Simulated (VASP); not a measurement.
# CdTe: relaxed cell and band gap, by functional

CdTe, F-43m (no. 216), 2 atoms in the cell.

| Functional | Volume (Å³/atom) | Change from the starting volume (fraction) | Gap, path and mesh (eV) | Time (s) |
|---|---|---|---|---|
| LDA | 33.08 | 0.005 | 0.64 | 74 |
| LDA (PW92) | 33.08 | 0.005 | 0.64 | 71 |
| LDA (VWN5) | 32.92 | 0.000 | 0.62 | 56 |
| LDA (Hedin-Lundqvist) | 33.10 | 0.005 | 0.63 | 73 |
| LDA (Wigner) | 34.04 | 0.034 | 0.50 | 89 |
| Slater exchange only | 35.27 | 0.071 | 0.37 | 99 |
| PBE exchange only | 43.86 | 0.332 | 0.00 | 122 |
| PBE | 36.32 | 0.103 | 0.57 | 103 |
| PBEsol | 34.27 | 0.041 | 0.64 | 100 |

Limits: Spin-orbit coupling is left out, and with elements this heavy it changes the gap; row 7: A zero gap at this level doesn't show that the crystal is a metal.

## Input of the first row

INCAR.step1:
```
SYSTEM = CdTe
  ALGO = Normal
  EDIFF = 1E-7
  EDIFFG = -0.005
  ENCUT = 600
  GGA = CA
  GGA_COMPAT = .FALSE.
  IBRION = 2
  ISIF = 3
  ISMEAR = 0
  LASPH = .TRUE.
  LCHARG = .FALSE.
  LREAL = .FALSE.
  LWAVE = .FALSE.
  NELM = 150
  NSW = 60
  PREC = Accurate
  SIGMA = 0.02
```

INCAR.step2, as INCAR.step1 but for:
```
- NSW = 60
+ NSW = 40
```

INCAR.step3, as INCAR.step2 but for:
```
- EDIFFG = -0.005
- IBRION = 2
- ISIF = 3
- NSW = 40
+ ISIF = 2
+ NBANDS = 16
```

KPOINTS:
```
k-points
0
Gamma
  6 6 6
```

KPOINTS_OPT:
```
path GXWKGLUWLK,UX
8
line-mode
reciprocal
 0.0000000000  0.0000000000  0.0000000000  G
 0.5000000000  0.0000000000  0.5000000000  X

 0.5000000000  0.0000000000  0.5000000000  X
 0.5000000000  0.2500000000  0.7500000000  W

 0.5000000000  0.2500000000  0.7500000000  W
 0.3750000000  0.3750000000  0.7500000000  K

 0.3750000000  0.3750000000  0.7500000000  K
 0.0000000000  0.0000000000  0.0000000000  G

 0.0000000000  0.0000000000  0.0000000000  G
 0.5000000000  0.5000000000  0.5000000000  L

 0.5000000000  0.5000000000  0.5000000000  L
 0.6250000000  0.2500000000  0.6250000000  U

 0.6250000000  0.2500000000  0.6250000000  U
 0.5000000000  0.2500000000  0.7500000000  W

 0.5000000000  0.2500000000  0.7500000000  W
 0.5000000000  0.5000000000  0.5000000000  L

 0.5000000000  0.5000000000  0.5000000000  L
 0.3750000000  0.3750000000  0.7500000000  K

 0.6250000000  0.2500000000  0.6250000000  U
 0.5000000000  0.0000000000  0.5000000000  X
```

POSCAR.step1:
```
CdTe
1.0
    0.0000000000      3.2050000000      3.2050000000
    3.2050000000      0.0000000000      3.2050000000
    3.2050000000      3.2050000000      0.0000000000
Te Cd
1 1
Direct
    0.7500000000      0.7500000000      0.7500000000
    0.0000000000      0.0000000000      0.0000000000
```

Commands (each step's output is kept before the next begins):
```
cat potpaw_LDA.64/Te/POTCAR potpaw_LDA.64/Cd/POTCAR > POTCAR
cp INCAR.step1 INCAR
cp POSCAR.step1 POSCAR
mpirun -np 1 vasp_std > vasp.out
cp CONTCAR POSCAR
rm WAVECAR CHG
cp INCAR.step2 INCAR
mpirun -np 1 vasp_std > vasp.out
cp CONTCAR POSCAR
rm WAVECAR CHG
cp INCAR.step3 INCAR
mpirun -np 1 vasp_std > vasp.out
```

Changes of the last row against the first:
```
(all steps)
- GGA = CA
+ GGA = PS
- cat potpaw_LDA.64/Te/POTCAR potpaw_LDA.64/Cd/POTCAR > POTCAR
+ cat potpaw_PBE.64/Te/POTCAR potpaw_PBE.64/Cd/POTCAR > POTCAR
```

VASP 6.6.1 took 74 s on 1 core (Intel Xeon 6975P-C (Granite Rapids)), a shared host.
